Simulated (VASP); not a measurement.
From VASP inputs to the unnamed code: PbSe₂ (distorted 1T (CdI2) bulk)

INCAR

```
LWAVE = .FALSE.
GGA = PS
LASPH = .TRUE.
ISMEAR = -1
PREC = Accurate
NBANDS = 20
NSW = 0
SIGMA = 0.02
ENCUT = 520
LCHARG = .FALSE.
IBRION = -1
EDIFF = 1E-7
NELM = 120
LREAL = .FALSE.
ISIF = 2
```

KPOINTS

```
KPOINTS created by Atomic Simulation Environment
0
Gamma
6 6 4
0 0 0
```

POSCAR

```
Pb Se
 1.0000000000000000
     4.1550000000000002   -0.0085000000000000   -0.0028000000000000
    -2.0849000000000002    3.6610999999999998   -0.0087000000000000
    -0.0033000000000000   -0.0139000000000000    4.9057000000000004
 Pb  Se
   1   2
Cartesian
 -2.0247764700000004  3.5360818699999998  4.8339809499999999
  0.1075070099999999  2.4910112299999998  1.6011186300000000
  2.1397732999999999  1.2671816899999999  3.3215719200000002
```

VASP ran with the recommended PBE PAW datasets (26 valence electrons in the cell).

**Question.** Translate these files to an unnamed-code input.

**Answer.** 

```yaml
crystal:
  lattice:
    - [4.155, -0.0085, -0.0028]
    - [-2.0849, 3.6611, -0.0087]
    - [-0.0033, -0.0139, 4.9057]
  atoms:
    - { symbol: Pb, position: [0.0, 0.9696, 0.9871] }
    - { symbol: Se, position: [0.3686, 0.6825, 0.3278] }
    - { symbol: Se, position: [0.6913, 0.3503, 0.6781] }
kpoints:
  mp_grid: { grid: [6, 6, 4] }
hamiltonian:
  xc: pbesol
scf:
  occupations: { method: fermi_dirac, width: 0.02 }
  n_extra_bands: 4
output:
  forces: true
  stress: true
  eigenvalues: true
```

Other inputs would serve too.

```tsv
	VASP	unnamed code
gap between bands v and c on the k mesh	-2.30 eV (bands overlap: a metal)	-2.30 eV (bands overlap: a metal)
least direct gap on the k mesh	0.32 eV	0.32 eV
pressure	2.4 GPa	2.3 GPa
largest force	0.90 eV/Å	0.89 eV/Å
```

Each program uses its own PAW datasets. VASP's cell holds 26 valence electrons and the unnamed code's 46. The unnamed code's stress includes a Pulay correction; VASP's doesn't.

The PBEsol single point behind this (3 atoms in its input) took 87 s of wall time on one MPI rank of Intel Xeon Platinum 8488C. The command was `mpirun -np 1 vasp_std`. The host was shared with other jobs.
